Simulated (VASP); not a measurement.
# Ni2Ge (I4/mcm) in VASP: relaxation of cell and atoms with PBE

Aim: the relaxation of cell and atoms of Ni2Ge with PBE.

Everything below comes from runs of VASP 6.6.1. Logs are shortened: lines on timing, memory, paths and dates and some standing lists are left out, and cuts for length are marked.

## Step 1: The structure

The structure is tetragonal, space group I4/mcm (No. 140). Conventional cell: a = 5.650 Å, b = 5.650 Å, c = 4.700 Å, α = 90.00°, β = 90.00°, γ = 90.00°. Ni (site symmetry m2m) is surrounded by 4 Ge at 2.41 Å and 3 Ni at 2.64 to 2.71 Å. Around Ge (site symmetry 422) lie 2 Ge at 2.35 Å and 8 Ni at 2.41 Å.

The cell was built by a generator and needn't be a form met in nature.

## Step 2: Relaxation of cell and atoms, PBE, collinear spin, ferromagnetic start

INCAR reads:

```
SYSTEM = Ni2Ge
PREC = Normal ; ENCUT = 520
EDIFF = 1E-4 ; ISMEAR = 0
SIGMA = 0.15 ; LREAL = .False.
LASPH = .True. ; NELM = 60
ALGO = Fast ; ISIF = 3
LWAVE = .False. ; LCHARG = .False.
ISPIN = 2 ; MAGMOM = 1 1 1 1 0 0
LORBIT = 11 ; LMAXMIX = 4
GGA = PE ; IBRION = 2
NSW = 24 ; EDIFFG = -0.08
KPAR = 2
```

KPOINTS reads:

```
Automatic mesh
0
Gamma
  5 5 5
  0 0 0
```

POSCAR reads:

```
Ni2Ge
1.0
   -2.8250000000      2.8250000000      2.3500000000
    2.8250000000     -2.8250000000      2.3500000000
    2.8250000000      2.8250000000     -2.3500000000
Ni Ge
4 2
Direct
    0.8350000000      0.3350000000      0.1700000000
    0.1650000000      0.6650000000      0.8300000000
    0.6650000000      0.8350000000      0.5000000000
    0.3350000000      0.1650000000      0.5000000000
    0.2500000000      0.2500000000      0.0000000000
    0.7500000000      0.7500000000      0.0000000000
```

Potentials or basis: VASP PAW PBE potentials, release 64 (Ni, Ge_d).

Started as:

```console
$ cat potpaw_PBE.64/Ni/POTCAR potpaw_PBE.64/Ge_d/POTCAR > POTCAR
$ mpirun -np 2 vasp_std > vasp.out
```

OUTCAR:

```text
SYSTEM = Ni2Ge
   PREC = Normal
   ENCUT = 520
   EDIFF = 1E-4
   ISMEAR = 0
   LREAL = .False.
   LASPH = .True.
   NELM = 60
   ISIF = 3
   ISPIN = 2
   LORBIT = 11
   GGA = PE
   IBRION = 2
   NSW = 24
   EDIFFG = -0.08

 ion  position               nearest neighbor table
   1  0.835  0.335  0.170-   5 2.41   6 2.41   6 2.41   5 2.41   2 2.64   2 2.71   2 2.71   3 2.98
                             4 2.98   4 2.98   3 2.98   4 3.00   3 3.00   3 3.00   4 3.00
   2  0.165  0.665  0.830-   6 2.41   5 2.41   5 2.41   6 2.41   1 2.64   1 2.71   1 2.71   3 2.98
                             4 2.98   4 2.98   3 2.98   4 3.00   3 3.00   3 3.00   4 3.00
   3  0.665  0.835  0.500-   5 2.41   6 2.41   6 2.41   5 2.41   4 2.64   4 2.71   4 2.71   1 2.98
                             2 2.98   1 2.98   2 2.98   2 3.00   2 3.00   1 3.00   1 3.00
   4  0.335  0.165  0.500-   6 2.41   5 2.41   5 2.41   6 2.41   3 2.64   3 2.71   3 2.71   2 2.98
                             1 2.98   2 2.98   1 2.98   1 3.00   2 3.00   2 3.00   1 3.00
   5  0.250  0.250  0.000-   6 2.35   6 2.35   1 2.41   2 2.41   4 2.41   1 2.41   4 2.41   2 2.41
                             3 2.41   3 2.41
   6  0.750  0.750  0.000-   5 2.35   5 2.35   1 2.41   2 2.41   3 2.41   4 2.41   3 2.41   4 2.41
                             2 2.41   1 2.41

  LATTYP: Found a body centered tetragonal cell.
 ALAT       =     5.6500000000
 C/A-ratio  =     0.8318584071

  Lattice vectors:

 A1 = (  -2.8250000000,   2.8250000000,   2.3500000000)
 A2 = (   2.8250000000,  -2.8250000000,   2.3500000000)
 A3 = (   2.8250000000,   2.8250000000,  -2.3500000000)

Analysis of symmetry for initial positions (statically):
=====================================================================
 Subroutine PRICEL returns:
 Original cell was already a primitive cell.

 Routine SETGRP: Setting up the symmetry group for a
 body centered tetragonal supercell.

 Subroutine GETGRP returns: Found 16 space group operations
 (whereof  8 operations were pure point group operations)
 out of a pool of 16 trial point group operations.

The static configuration has the point symmetry C_4h.
 The point group associated with its full space group is D_4h.

Analysis of symmetry for dynamics (positions and initial velocities):
=====================================================================
 Subroutine PRICEL returns:
 Original cell was already a primitive cell.

 Routine SETGRP: Setting up the symmetry group for a
 body centered tetragonal supercell.

 Subroutine GETGRP returns: Found 16 space group operations
 (whereof  8 operations were pure point group operations)
 out of a pool of 16 trial point group operations.

The dynamic configuration has the point symmetry C_4h.
 The point group associated with its full space group is D_4h.

Analysis of structural, dynamic, and magnetic symmetry:
=====================================================================
 Subroutine PRICEL returns:
 Original cell was already a primitive cell.

 Routine SETGRP: Setting up the symmetry group for a
 body centered tetragonal supercell.

 Subroutine GETGRP returns: Found 16 space group operations
 (whereof  8 operations were pure point group operations)
 out of a pool of 16 trial point group operations.

The overall configuration has the point symmetry C_4h.
 The point group associated with its full space group is D_4h.

 Subroutine INISYM returns: Found 16 space group operations
 (whereof  8 operations are pure point group operations),
 and found     1 'primitive' translations

----------------------------------------------------------------------------------------

                                     Primitive cell

  volume of cell :      75.0179

  direct lattice vectors                    reciprocal lattice vectors
    -2.825000000  2.825000000  2.350000000     0.000000000  0.176991150  0.212765957
     2.825000000 -2.825000000  2.350000000     0.176991150  0.000000000  0.212765957
     2.825000000  2.825000000 -2.350000000     0.176991150  0.176991150  0.000000000

  length of vectors
     4.635056634  4.635056634  4.635056634     0.276758414  0.276758414  0.250303285

  position of ions in fractional coordinates (direct lattice)
     0.835000000  0.335000000  0.170000000
     0.165000000  0.665000000  0.830000000
     0.665000000  0.835000000  0.500000000
     0.335000000  0.165000000  0.500000000
     0.250000000  0.250000000  0.000000000
     0.750000000  0.750000000  0.000000000

  ion indices of the primitive-cell ions
   primitive index   ion index
                 1           1
                 2           2
                 3           3
                 4           4
                 5           5
                 6           6

----------------------------------------------------------------------------------------

 KPOINTS: Automatic mesh

Automatic generation of k-mesh.
 Grid dimensions read from file:
 generate k-points for:    5    5    5

 Generating k-lattice:

  Cartesian coordinates                     Fractional coordinates (reciprocal lattice)
     0.000000000  0.035398230  0.042553191     0.200000000  0.000000000  0.000000000
     0.035398230  0.000000000  0.042553191     0.000000000  0.200000000  0.000000000
     0.035398230  0.035398230  0.000000000     0.000000000  0.000000000  0.200000000

  Length of vectors
     0.055351683  0.055351683  0.050060657

  Shift w.r.t. Gamma in fractional coordinates (k-lattice)
     0.000000000  0.000000000  0.000000000

 Subroutine IBZKPT returns following result:
 ===========================================

 Found     18 irreducible k-points:

 Following reciprocal coordinates:
            Coordinates               Weight
  0.000000  0.000000  0.000000      1.000000
  0.200000  0.000000 -0.000000      8.000000
  0.400000 -0.000000  0.000000      8.000000
  0.200000  0.200000  0.000000      8.000000
  0.400000  0.200000  0.000000     16.000000
 -0.400000  0.200000 -0.000000     16.000000
[... 10 lines left out ...]
 -0.400000  0.400000  0.400000      4.000000
 -0.400000 -0.400000  0.400000      2.000000
   k-points           NKPTS =     18   k-points in BZ     NKDIM =     18   number of bands    NBANDS=     42
   number of dos      NEDOS =    301   number of ions     NIONS =      6
   total plane-waves  NPLWV =  21952
   dimension x,y,z NGX =    28 NGY =   28 NGZ =   28
   dimension x,y,z NGXF=    56 NGYF=   56 NGZF=   56
   ions per type =               4   2
   NGX,Y,Z   is equivalent  to a cutoff of  10.04, 10.04, 10.04 a.u.
   NGXF,Y,Z  is equivalent  to a cutoff of  20.09, 20.09, 20.09 a.u.
 SYSTEM =  Ni2Ge
   PREC   = normal    normal or accurate (medium, high low for compatibility)
   ISTART =      0    job   : 0-new  1-cont  2-samecut
   ICHARG =      2    charge: 1-file 2-atom 10-const
   ISPIN  =      2    spin polarized calculation?
   LNONCOLLINEAR =      F non collinear calculations
   LSORBIT =      F    spin-orbit coupling
   LASPH  =      T    aspherical Exc in radial PAW
   ENCUT  =  520.0 eV  38.22 Ry    6.18 a.u.   8.62  8.62  8.62*2*pi/ulx,y,z
   NELM   =     60;   NELMIN=  2; NELMDL= -5     # of ELM steps
   EDIFF  = 0.1E-03   stopping-criterion for ELM
   LREAL  =      F    real-space projection
   EDIFFG = -.8E-01   stopping-criterion for IOM
   NSW    =     24    number of steps for IOM
   IBRION =      2    ionic relax: 0-MD 1-quasi-New 2-CG
   NFREE  =      1    steps in history (QN), initial steepest desc. (CG)
   ISIF   =      3    stress and relaxation
   ISYM   =      2    0-nonsym 1-usesym 2-fastsym
   POTIM  = 0.5000    time-step for ionic-motion
   TEBEG  =    0.0;   TEEND  =   0.0 temperature during run
   PSTRESS=    0.0 pullay stress
   NELECT =      68.0000    total number of electrons
   NUPDOWN=      -1.0000    fix difference up-down
   EMIN   =  10.00;   EMAX   =-10.00  energy-range for DOS
   EFERMI =   0.00;   METHOD = LEGACY
   ISMEAR =     0;   SIGMA  =   0.15  broadening in eV -4-tet -1-fermi 0-gaus
   EFERMI_NEDOS =   21; number of points for ismear=-14 and -15
   IALGO  =     68    algorithm
   IMIX   =      4    mixing-type and parameters
     AMIX     =   0.40;   BMIX     =  1.00
     AMIX_MAG =   1.60;   BMIX_MAG =  1.00
  volume/ion in A,a.u.               =      12.50        84.37
  Fermi-wavevector in a.u.,A,eV,Ry     =   1.584369  2.994022 34.153667  2.510224
  Thomas-Fermi vector in A             =   2.683997
   LORBIT       =     11    0 simple, 1 ext, 2 COOP (PROOUT), +10 PAW based schemes
   GGA     = PE    functional components
   LHFCALC =     F    Hartree Fock is set to
   AEXX    =    0.0000 exact exchange contribution
   IVDW    =     0    specifies the selected vdW correction
   LEPSILON=     F    determine dielectric tensor
   LRPA    =     F    only Hartree local field effects (RPA)
 conjugate gradient relaxation of ions
 spin polarized calculation
 RMM-DIIS sequential band-by-band and
 Gauss-broadening in eV      SIGMA  =   0.15
  energy-cutoff  :      520.00
  volume of cell :       75.02
 maximum number of plane-waves:      2041
   NGX = 17   NGY = 17   NGZ = 17

--------------------------------------- Ionic step        1  -------------------------------------------

 number of electron      68.0000004 magnetization      -0.0156261

 number of electron      68.0000004 magnetization       0.0004975

 Free energy of the ion-electron system (eV)
  ---------------------------------------------------
  ext. energy  EPLUGINS =         0.00000000
  ---------------------------------------------------
  free energy    TOTEN  =       -30.84564792 eV

  energy without entropy =      -30.80127477  energy(sigma->0) =      -30.82346135

------------------------ aborting loop because EDIFF is reached ----------------------------------------

  FORCE on cell =-STRESS in cart. coord.  units (eV):
  Direction    XX          YY          ZZ          XY          YZ          ZX
  --------------------------------------------------------------------------------------
  -------------------------------------------------------------------------------------
  Total       -1.9509818     -1.9509818      8.9338275      0.0000000     -0.0000000     -0.0000000
  in kB      -41.6676524    -41.6676524    190.8022045      0.0000000     -0.0000000     -0.0000000
  external PRESSURE =      35.8222999 kB  Pullay stress =       0.0000000 kB
[... 321 lines left out ...]
--------------------------------------- Ionic step        9  -------------------------------------------

 number of electron      67.9999892 magnetization       0.0000149

 number of electron      67.9999892 magnetization      -0.0000006

 Free energy of the ion-electron system (eV)
  ---------------------------------------------------
  ext. energy  EPLUGINS =         0.00000000
  ---------------------------------------------------
  free energy    TOTEN  =       -31.46404733 eV

  energy without entropy =      -31.43793996  energy(sigma->0) =      -31.45099364

 E-fermi :   8.8792     XC(G=0): -12.6553

 val. band max:        8.8714805297   @ k =  -0.4000  -0.4000   0.4000
 cond. band min:       8.8845493455   @ k =  -0.4000   0.4000   0.0000
 fundamental gap:      0.0130688158
 Fermi energy:         8.8792325063

 spin component 1

 k-point     1 :       0.0000    0.0000    0.0000
  band No.  band energies     occupation
      1     -16.0522      1.00000
      2     -15.9703      1.00000
      3     -15.9703      1.00000
      4     -15.8658      1.00000
      5     -15.8648      1.00000
      6     -15.8648      1.00000
[... 799 lines left out ...]
     41      16.8572      0.00000
     42      16.8626      0.00000
 Fermi energy:         8.8792325063

 spin component 2

 k-point     1 :       0.0000    0.0000    0.0000
  band No.  band energies     occupation
      1     -16.0522      1.00000
      2     -15.9703      1.00000
      3     -15.9703      1.00000
      4     -15.8658      1.00000
      5     -15.8648      1.00000
      6     -15.8648      1.00000
[... 832 lines left out ...]
  FREE ENERGIE OF THE ION-ELECTRON SYSTEM (eV)
  ---------------------------------------------------
  free  energy   TOTEN  =       -31.4640473276 eV

  energy  without entropy=      -31.4379399575  energy(sigma->0) =      -31.45099364

 reached required accuracy - stopping structural energy minimisation

 total charge

# of ion       s       p       d       tot
------------------------------------------
    1        0.406   0.432   8.456   9.293
    2        0.406   0.432   8.456   9.293
    3        0.406   0.432   8.456   9.293
    4        0.406   0.432   8.456   9.293
    5        1.102   1.302  10.133  12.536
    6        1.102   1.302  10.133  12.536
--------------------------------------------------
tot          3.826   4.331  54.088  62.244

 magnetization (x)

# of ion       s       p       d       tot
------------------------------------------
    1       -0.000   0.000  -0.000  -0.000
    2       -0.000   0.000  -0.000  -0.000
    3       -0.000   0.000  -0.000  -0.000
    4       -0.000   0.000  -0.000  -0.000
    5        0.000   0.000  -0.000   0.000
    6        0.000   0.000  -0.000   0.000
--------------------------------------------------
tot          0.000   0.000  -0.000  -0.000
```

Run time: 7 min. Hardware: 2 MPI ranks of Intel Xeon Platinum 8375C at 2.90GHz (Ice Lake), shared host; peak memory 0.22 GiB.

What came out:

```
Free energy                                           : -31.4640 eV
Relaxed volume                                        : 12.71 Å³/atom
Relaxed cell                                          : a = 4.627 Å, b = 4.627 Å, c = 4.627 Å, α = 109.41°, β = 109.41°, γ = 109.60°
Space group after relaxing (to 0.05 Å)                : I4/mcm (No. 140)
Energy gained by relaxing                             : 103.1 meV/atom
Ionic steps                                           : 9
Pressure after relaxing                               : 0.1 GPa
Largest force after relaxing                          : 0.080 eV/Å
Band gap on the k mesh                                : none (metal or under the smearing width)
Net moment                                            : 0.00 μB per cell
Valence electrons inside the program's atomic spheres : Ni 9.29; Ge 12.54
```

Forces on the atoms (eV/Å):
```
Ni  -0.056 -0.056  0.000
Ni   0.056  0.056  0.000
Ni  -0.056  0.056  0.000
Ni   0.056 -0.056  0.000
Ge   0.000  0.000  0.000
Ge   0.000  0.000  0.000
```

The path:
```
step  energy change (eV)  largest force (eV/Å)  pressure (GPa)  volume (Å³)
   1              0.0000                0.4929            3.58        75.02
   2             -0.4574                0.1222           -3.76        77.90
   3             -0.5128                0.1178           -6.78        79.71
   4             -0.5757                0.2164            4.94        74.05
   5             -0.6143                0.1594           -0.65        76.12
   6             -0.6141                0.1677           -0.70        75.97
   7             -0.6034                0.1922            2.24        75.01
   8             -0.6136                0.1646            0.45        75.85
   9             -0.6184                0.0796            0.07        76.26
```

Final structure:
```cif
data_structure
_symmetry_space_group_name_H-M 'P 1'
_symmetry_Int_Tables_number 1
_cell_length_a 4.6272
_cell_length_b 4.6272
_cell_length_c 4.6272
_cell_angle_alpha 109.406
_cell_angle_beta 109.406
_cell_angle_gamma 109.602
_cell_volume 76.26
loop_
_atom_site_label
_atom_site_type_symbol
_atom_site_fract_x
_atom_site_fract_y
_atom_site_fract_z
_atom_site_occupancy
Ni1 Ni 0.83943 0.33943 0.17886 1
Ni2 Ni 0.16057 0.66057 0.82114 1
Ni3 Ni 0.66057 0.83943 0.50000 1
Ni4 Ni 0.33943 0.16057 0.50000 1
Ge1 Ge 0.25000 0.25000 0.00000 1
Ge2 Ge 0.75000 0.75000 0.00000 1
```

Levels at points of the mesh, in eV from the Fermi level:
Spin up:
```csv
k point,band 30,band 31,band 32,band 33,band 34,band 35,band 36,band 37,band 38,band 39
"(0.00, 0.00, 0.00)",-1.26,-1.13,0.01,0.88,0.88,0.92,1.15,1.15,2.39,2.79
```
Spin down:
```csv
k point,band 32,band 33,band 34,band 35,band 36,band 37
"(0.00, 0.00, 0.00)",0.01,0.88,0.88,0.92,1.15,1.15
```

Caveat: the relaxation stopped at a loose force limit of 0.08 eV/Å, so its end isn't a converged minimum.
